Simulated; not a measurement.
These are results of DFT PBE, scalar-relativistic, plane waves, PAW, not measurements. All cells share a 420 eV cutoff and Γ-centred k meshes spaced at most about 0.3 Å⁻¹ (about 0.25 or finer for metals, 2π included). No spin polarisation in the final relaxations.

Temperature and zero-point effects are left out.

Two forms of Zn2GaO2 were relaxed alike.

A. Space group P-3m1 (No. 164), trigonal, a = 3.335 Å, c = 8.154 Å. Around Zn lie 3 O at 1.93 Å, 1 O at 2.40 Å, 3 Zn at 3.07 Å, 6 Zn at 3.34 Å and 3 Ga at 3.46 Å; Ga has 6 Ga at 3.34 Å, 6 O at 3.46 Å and 6 Zn at 3.46 Å; around O lie 3 Zn at 1.93 Å, 1 Zn at 2.40 Å, 3 O at 3.08 Å, 6 O at 3.34 Å and 3 Ga at 3.46 Å.

B. Space group P4/mmm (No. 123), tetragonal, a = 5.337 Å, c = 3.571 Å. Around Zn lie 2 O at 1.79 Å; Ga has 4 O at 2.67 Å (long against covalent radii, as for large ions); O is surrounded by 2 Zn at 1.79 Å and 2 Ga at 2.67 Å.

Task: Which would you expect to be lower, and how large is the difference?

Result: A is lower, by 0.38 eV/atom. A has space group P-3m1 (No. 164), 15.7 Å³/atom and no gap on its mesh; B has space group P4/mmm (No. 123), 20.3 Å³/atom and no gap. Counting O atoms around Ga and Zn (those within 1.25 times the shortest such distance or 1.15 times the sum of covalent radii, 1.27 where that leaves under three; a plus sign parts nearer from farther groups; the shortest distance is added where it exceeds 1.18 times the sum of covalent radii), A has Zn 3+1, Ga 6 from 3.5 Å and B has Zn 2, Ga 4 from 2.7 Å. Both come from invented guesses.

No dispersion correction is applied, so the spacing and binding between layers, chains or molecules are poorly described (P-3m1), and this can change margins and order among such cells. In P-3m1, P4/mmm an odd number of electrons in the primitive cell allows no gap without spin; a larger cell or a magnetic state could open one. Cells relaxed within their symmetry can be saddle points.

The preference for A most likely comes from its zinc–oxygen network. Zn has three short bonds to O at 1.93 Å, and their length relative to the cell edge implies almost flat honeycomb ZnO sheets, joined in pairs by weaker contacts at 2.40 Å. This flattening is familiar from ultrathin ZnO, where it removes the dipole of polar layers. In B, Zn keeps only two O neighbours, and the shorter bonds at 1.79 Å probably don't make up for the lost ones.

Ga gains little from oxygen in either cell. With Zn(II) and oxide ions the charges already balance, leaving Ga formally zero-valent. A is thus best read as ZnO double layers alternating with sheets of metallic Ga, stretched to 3.34 Å by the shared lattice, well beyond the distances in elemental gallium. Since Ga binds oxygen more strongly than Zn does, an arrangement with oxidised Ga and reduced Zn would probably lie lower, so the ordering doesn't make A a likely ground state.

Of two of the runs behind this (PBE cell relaxation; inputs of 5 atoms), the shorter needed 1.8 min of wall time and the longer 3 min, on one thread of Arm Neoverse V1. Launch command: `dft run input.yaml --threads 1 --pin off --max-ram 2560MiB --backend cpu --events-out ev --progress --plain --runs-dir out`. The hosts were shared, and the program was a development build.
